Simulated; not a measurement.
**Charge transition levels of an added O started as a split pair with an O atom in rocksalt MgO**

Supercell of 65 atoms (a = 8.429 Å, b = 8.429 Å, c = 8.429 Å, α = 90.00°, β = 90.00°, γ = 90.00°), the single k point (¼, ¼, ¼) without its symmetry partners, the program with PAW and plane waves, without spin–orbit coupling. Each charge state was relaxed with PBEsol; other functionals are single points on PBEsol atoms; where several starts ran, each row takes the lowest. The valence top and gap of the host come from its small cell on a dense mesh, with the band extrema sought between the mesh points, lined up by the mean potential. Energies hold the monopole and alignment terms (assumed dielectric constant 9.8) and put the Fermi level at the host's valence top.

PBEsol (host gap 4.62 eV):

```
charge  energy less that of q = +1 (eV)  moment (μB)  nearest atoms to the placed atom or the middle of the vacant sites (Å)
    +1                            0.000          1.0                       O 1.37, Mg 1.93, Mg 1.93, Mg 2.01, O 2.46, O 2.55
     0                            0.201  0 (no spin)                       O 1.42, Mg 1.92, Mg 1.92, Mg 1.92, O 2.53, O 2.53
    −1                            4.474          1.0                       Mg 1.85, Mg 1.85, Mg 1.85, O 1.88, O 2.45, O 2.45
    −2                            8.300  0 (no spin)                      Mg 1.84, Mg 1.84, Mg 1.84, Mg 1.84, O 2.29, O 2.29
```

Where do the PBEsol transition levels lie? A level (q/q′) is [E(q′) − E(q)]/(q − q′).

Among the charges computed, from the valence top: (+1/0) at 0.20 eV; (0/−2) at 4.05 eV. The state −1 is never the lowest among those computed.

With a host gap of 6.46 eV, estimate where HSE06 puts the levels of the charges 0, −1, −2.

Among the charges computed, from the valence top: (0/−2) at 5.16 eV. The state −1 is never the lowest among those computed.

HSE06 (host gap 6.46 eV):

| charge | energy less that of q = 0 (eV) | moment (μB) | nearest atoms to the placed atom or the middle of the vacant sites (Å) |
| --- | --- | --- | --- |
| 0 | 0.000 | 0 (no spin) | O 1.42, Mg 1.92, Mg 1.92, Mg 1.92, O 2.53, O 2.53 |
| −1 | 5.427 | 1.0 | Mg 1.85, Mg 1.85, Mg 1.85, O 1.88, O 2.45, O 2.45 |
| −2 | 10.328 | 0 (no spin) | Mg 1.84, Mg 1.84, Mg 1.84, Mg 1.84, O 2.29, O 2.29 |

r²SCAN (host gap 5.61 eV):

```tsv
charge	energy less that of q = +1 (eV)	moment (μB)	nearest atoms to the placed atom or the middle of the vacant sites (Å)
+1	0.000	1.0	O 1.37, Mg 1.93, Mg 1.93, Mg 2.01, O 2.46, O 2.55
0	0.252	0 (no spin)	O 1.42, Mg 1.92, Mg 1.92, Mg 1.92, O 2.53, O 2.53
−1	4.737	1.0	Mg 1.85, Mg 1.85, Mg 1.85, O 1.88, O 2.45, O 2.45
−2	8.972	0 (no spin)	Mg 1.84, Mg 1.84, Mg 1.84, Mg 1.84, O 2.29, O 2.29
```

Where do the r²SCAN transition levels lie? A level (q/q′) is [E(q′) − E(q)]/(q − q′).

Among the charges computed, from the valence top: (+1/0) at 0.25 eV; (0/−2) at 4.36 eV. The state −1 is never the lowest among those computed.

By HSE06 the formation energies against the elements at the valence top are 2.61 eV (q = 0), 8.05 eV (q = −1), 12.94 eV (q = −2). Which of these states is stable with the Fermi level 1.61 eV above the valence top?

E(q) + q·E_F gives 2.61 eV (q = 0), 6.44 eV (q = −1), 9.72 eV (q = −2), so q = 0 (charges beyond the list could lie lower).

A level within a few tenths of an eV of an edge may be shallow, or near the edge only because that functional's gap is too small. A cell of this size at one k point can't place a shallow carrier.

Semilocal functionals tend to spread a hole or an electron that a hybrid traps, and a hybrid on PBEsol atoms lacks the distortion that traps it.

Each state relaxed from few starts and may have missed a lower structure; the structure can change with the charge, also beyond the atoms listed.

The added oxygen is best read as a peroxide unit sharing a lattice site, with an O–O distance of 1.42 Å in the neutral state. Its π* shell is full, so further electrons must enter the strongly antibonding σ* orbital. One electron stretches the pair to 1.88 Å, and the second breaks the bond, leaving what are probably two closed-shell oxide ions.

This explains why the single negative charge is skipped with all three functionals. Bond breaking and the closer approach of Mg ions repay more than the repulsion between the two added electrons, which is negative-U behaviour. The (0/−2) level lies high in the gap each time, so the defect is a deep double acceptor that takes up electrons only when the Fermi level is high.

In the positive state the O–O bond shortens to 1.37 Å, as expected when a π* electron is removed and the pair becomes superoxide-like. The (+1/0) level is too close to the valence top to establish a stable donor state.

Wall-clock times, where recorded: PBEsol single point (4 runs, 2 to 64 atoms), 0.5 to 16 s each on 7 to 8 threads, plus one NVIDIA GB300 GPU for 2 of the runs; r2SCAN single point (8 runs, 2 to 65 atoms), 0.8 to 38 s each on 2 to 8 threads, plus one NVIDIA GB300 or H100 GPU for 6 of the runs; HSE06 single point (7 runs, 2 to 65 atoms), 3.9 s to 3.8 min each on 4 to 8 threads, plus one NVIDIA GB300 or H100 GPU for 5 of the runs; PBEsol relaxation (4 runs, 65 atoms), 6.6 to 24 s each on one NVIDIA GB300 or H100 GPU, with 4 to 8 threads. They ran on 2 to 8 threads of AMD EPYC 7R13 or Arm Neoverse V2 (where recorded), plus one NVIDIA GB300 or H100 GPU for 17 of the runs. Each time covers all that its run computed. Some machines were shared, and the program was a development build.
